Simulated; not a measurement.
Theory: DFT PBE, scalar-relativistic, plane waves, PAW. All cells share a 420 eV cutoff and Γ-centred k meshes spaced at most about 0.3 Å⁻¹ (about 0.25 or finer for metals, 2π included). No spin polarisation.

All energies are static (0 K, no zero-point motion).

Two forms of Mo5Rh were relaxed alike.

A.

```
CELL_PARAMETERS angstrom
1.60772 -2.19678 0.00000
1.60772 2.19678 0.00000
0.00000 0.00000 13.17483
ATOMIC_POSITIONS crystal
Mo 0.00000 0.00000 0.32993
Mo 0.50000 0.50000 0.16139
Mo 0.00000 0.00000 0.67007
Mo 0.50000 0.50000 0.83861
Mo 0.50000 0.50000 0.50000
Rh 0.00000 0.00000 0.00000
```

B.

```
CELL_PARAMETERS angstrom
3.18400 0.00000 0.00000
0.00000 3.18400 0.00000
0.00000 0.00000 18.44205
ATOMIC_POSITIONS crystal
Mo 0.00000 0.50000 0.11511
Mo 0.50000 0.00000 0.20214
Mo 0.50000 0.00000 0.88489
Mo 0.00000 0.50000 0.79787
Mo 0.50000 0.00000 0.71458
Mo 0.00000 0.50000 0.62671
Mo 0.50000 0.00000 0.54354
Mo 0.00000 0.50000 0.28542
Mo 0.50000 0.00000 0.37329
Mo 0.00000 0.50000 0.45646
Rh 0.50000 0.00000 0.04527
Rh 0.00000 0.50000 0.95473
```

Question: Which form is favoured at zero pressure, and by what margin per atom?

Answer: B is lower, by 9 meV/atom. A has Mo and Rh ordered on bcc sites, space group Cmmm (No. 65), 15.5 Å³/atom and no gap on its mesh; B has Mo and Rh ordered on bcc sites, space group P4/nmm (No. 129), 15.6 Å³/atom and no gap. Counting all near atoms (those within 1.25 times the shortest distance at each site; a plus sign parts nearer from farther groups; a slash parts the counts of unlike sites), A has Mo 8+6, Rh 8+6 and B has Mo 14/8+6, Rh 14. Both come from invented guesses.

The k mesh leaves some 4 meV/atom of noise in the energy of each metallic cell. Cells relaxed within their symmetry can be saddle points.
